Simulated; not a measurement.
Relaxation: ZnPtF₆

Run with:

```bash
dft run input.yaml --threads 2 --pin off --max-ram 3584MiB --backend cpu --events-out ev --progress --plain --runs-dir out
```

input.yaml:

```yaml
crystal:
  lattice:
    - [2.468441, 4.275459, 0.0]
    - [-2.468441, 4.275459, 0.0]
    - [0.0, -2.850306, 4.551236]
  atoms:
    - { symbol: F, position: [0.244, 0.624, 0.775] }
    - { symbol: F, position: [0.907, 0.244, 0.775] }
    - { symbol: F, position: [0.624, 0.907, 0.775] }
    - { symbol: F, position: [0.756, 0.376, 0.225] }
    - { symbol: F, position: [0.093, 0.756, 0.225] }
    - { symbol: F, position: [0.376, 0.093, 0.225] }
    - { symbol: Pt, position: [0.0, 0.0, 0.0] }
    - { symbol: Zn, position: [0.5, 0.5, 0.5] }
  symmetry: { tolerance: 0.0003 }
kpoints:
  mp_grid: { grid: [5, 5, 5], shift: [0, 0, 0] }
magnetization:
  spin_polarized: false
scf:
  occupations: { method: fermi_dirac, width: 0.0176 }
  lower_state_search: "off"
hamiltonian:
  pseudopotentials: { kind: paw }
  xc: r2scan
basis:
  ecutwfc: 500
  fft_grid_basis: typed
relax:
  max_steps: 80
  cell: { p_target: 0.0 }
output:
  forces: true
  stress: true
  eigenvalues: true
  bader: true
  populations: true
  elf: true
  write_potential: true
  volumetric_format: npy
  dos:
    e_range: [-12, 8]
    de: 0.05
    projected: { site_lists: { F: [F], Pt: [Pt], Zn: [Zn] } }
checkpoint:
  read: saved_state
```

Origin of the cell: a known structure type with other elements, at an estimated volume, so it need not be a known compound.

The saved state is a converged single point of the same cell.

Steps («new basis» is an SCF on plane waves selected anew at the same cell):

```json
{"step": "1", "ΔF (meV/atom)": "0.0", "max force component (eV/Å)": "2.592", "P (GPa)": "16.97", "volume (Å³)": "96.06", "SCF iterations": "6", "step was": "accepted"}
{"step": "2", "ΔF (meV/atom)": "-112.1", "max force component (eV/Å)": "0.538", "P (GPa)": "2.04", "volume (Å³)": "99.66", "SCF iterations": "8", "step was": "accepted"}
{"step": "3", "ΔF (meV/atom)": "-120.3", "max force component (eV/Å)": "0.117", "P (GPa)": "0.12", "volume (Å³)": "99.15", "SCF iterations": "6", "step was": "accepted"}
{"step": "4", "ΔF (meV/atom)": "-120.9", "max force component (eV/Å)": "0.003", "P (GPa)": "0.00", "volume (Å³)": "98.54", "SCF iterations": "6", "step was": "accepted"}
{"step": "5", "ΔF (meV/atom)": "-121.2", "max force component (eV/Å)": "0.003", "P (GPa)": "-0.03", "volume (Å³)": "98.54", "SCF iterations": "7", "step was": "new basis"}
{"step": "6", "ΔF (meV/atom)": "-121.2", "max force component (eV/Å)": "0.002", "P (GPa)": "-0.01", "volume (Å³)": "98.42", "SCF iterations": "7", "step was": "accepted"}
{"step": "7", "ΔF (meV/atom)": "-121.2", "max force component (eV/Å)": "0.002", "P (GPa)": "0.00", "volume (Å³)": "98.42", "SCF iterations": "4", "step was": "new basis"}
```

Step 1, with forces in eV/Å:

```xyz
8
Lattice="2.468 4.275 0.000 -2.468 4.275 0.000 0.000 -2.850 4.551" Properties=species:S:1:pos:R:3:forces:R:3 pbc="T T T" step=1
F    -0.938    1.502    3.527    2.592    0.278   -2.151
F     1.637    2.712    3.527   -1.537    2.106   -2.151
F    -0.699    4.337    3.527   -1.055   -2.384   -2.151
F     0.938    4.199    1.024   -2.592   -0.278    2.151
F    -1.637    2.989    1.024    1.537   -2.106    2.151
F     0.699    1.364    1.024    1.055    2.384    2.151
Pt    0.000    0.000    0.000    0.000    0.000    0.000
Zn    0.000    2.850    2.276    0.000    0.000    0.000
```

Step 2, with forces in eV/Å:

```xyz
8
Lattice="2.505 4.339 0.000 -2.505 4.339 0.000 0.000 -2.892 4.585" Properties=species:S:1:pos:R:3:forces:R:3 pbc="T T T" step=2
F    -0.926    1.522    3.493    0.516    0.121   -0.538
F     1.649    2.776    3.493   -0.363    0.386   -0.538
F    -0.724    4.379    3.493   -0.153   -0.507   -0.538
F     0.926    4.263    1.092   -0.516   -0.121    0.538
F    -1.649    3.009    1.092    0.363   -0.386    0.538
F     0.724    1.406    1.092    0.153    0.507    0.538
Pt    0.000    0.000    0.000    0.000    0.000    0.000
Zn    0.000    2.892    2.293    0.000    0.000    0.000
```

Step 3, with forces in eV/Å:

```xyz
8
Lattice="2.497 4.325 0.000 -2.497 4.325 0.000 0.000 -2.884 4.590" Properties=species:S:1:pos:R:3:forces:R:3 pbc="T T T" step=3
F    -0.916    1.509    3.466    0.109    0.038   -0.117
F     1.648    2.778    3.466   -0.087    0.075   -0.117
F    -0.733    4.364    3.466   -0.021   -0.113   -0.117
F     0.916    4.258    1.124   -0.109   -0.038    0.117
F    -1.648    2.989    1.124    0.087   -0.075    0.117
F     0.733    1.403    1.124    0.021    0.113    0.117
Pt    0.000    0.000    0.000    0.000    0.000    0.000
Zn    0.000    2.884    2.295    0.000    0.000    0.000
```

Step 7, with forces in eV/Å:

```xyz
8
Lattice="2.488 4.309 0.000 -2.488 4.309 0.000 0.000 -2.872 4.592" Properties=species:S:1:pos:R:3:forces:R:3 pbc="T T T" step=7
F    -0.906    1.498    3.459   -0.001   -0.002    0.002
F     1.644    2.775    3.459    0.002    0.000    0.002
F    -0.738    4.345    3.459   -0.001    0.002    0.002
F     0.906    4.247    1.132    0.001    0.002   -0.002
F    -1.644    2.970    1.132   -0.002    0.000   -0.002
F     0.738    1.400    1.132    0.001   -0.002   -0.002
Pt    0.000    0.000    0.000    0.000    0.000    0.000
Zn    0.000    2.872    2.296    0.000    0.000    0.000
```

| Quantity | Value |
| --- | --- |
| Free energy lowered by | 121.2 meV/atom |
| Volume change | 2.45 % |
| Final pressure | 0.00 GPa |
| Relaxation steps listed | 7 |
| Formation energy (elements under the same functional, gases as molecules, uncorrected) | -1.957 eV/atom |

Caveats: no spin-orbit coupling, though heavy elements are present; the relaxation held the start's symmetry, so the end may be a saddle point.

The run took 98 s on 2 threads of Arm Neoverse V1, with other jobs on the host, peak memory 0.74 GiB, from a saved density.
